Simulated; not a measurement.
**Forms of SrCl2: one energy to predict**

Method: DFT PBE, scalar-relativistic, plane waves, PAW. All cells share a 420 eV cutoff and Γ-centred k meshes spaced at most about 0.3 Å⁻¹ (2π included). No spin polarisation.

All energies are static (0 K, no zero-point motion). Rows are sorted by volume; energies count from the lowest form computed. Coordination counts Cl atoms around Sr (those within 1.25 times the shortest such distance or 1.15 times the sum of covalent radii).

| row | form | source | atoms | coordination | V (Å³/atom) | gap on mesh (eV) | ΔE (meV/atom) |
| --- | --- | --- | --- | --- | --- | --- | --- |
| 1 | fluorite type, Fm-3m | COD | 3 | Sr 8 | 29.1 | 5.24 | 0 |
| 2 | P4/mmm | invented | 3 | Sr 8 | 29.3 | 2.99 | 163 |
| 3 | CaCl2 type, Pnnm | invented | 6 | Sr 6 | 34.3 | 5.26 | ? |
| 4 | P6_3mc | invented | 6 | Sr 6 | 35.2 | 5.24 | 44 |
| 5 | cadmium iodide type, P-3m1 | invented | 3 | Sr 6 | 37.4 | 5.34 | 47 |
| 6 | anatase type, I4_1/amd | invented | 6 | Sr 6 | 38.2 | 5.45 | 33 |
| 7 | P4/mmm | invented | 3 | Sr 4 | 80.1 | 3.93 | 366 |

The cell of row 3:

```
Sr Cl
1.0
     6.75985    0.00000    0.00000
     0.00000    6.76467    0.00000
     0.00000    0.00000    4.49888
Sr Cl
2 4
Direct
  0.50000 0.50000 0.50000
  0.00000 0.00000 0.00000
  0.80106 0.19044 0.50000
  0.19894 0.80956 0.50000
  0.30106 0.30956 0.00000
  0.69894 0.69044 0.00000
```

Q: How far above the lowest form does the open row lie?

A: 21 meV/atom, which puts it above row 1 and below row 6. Counting Cl atoms around Sr, row 3 has Sr 6 and the lowest form (row 1) has Sr 8.

The lowest form is a structure that the Crystallography Open Database (COD) lists.

No dispersion correction is applied, so the spacing and binding between layers, chains or molecules are poorly described (P6_3mc, P-3m1, P4/mmm at 80.1 Å³/atom), and this can change margins and order among such cells. Kohn–Sham gaps at this level usually fall short of measured ones. Cells relaxed within their symmetry can be saddle points. Some candidate types were left out of the draw beforehand, so a known form may be missing.
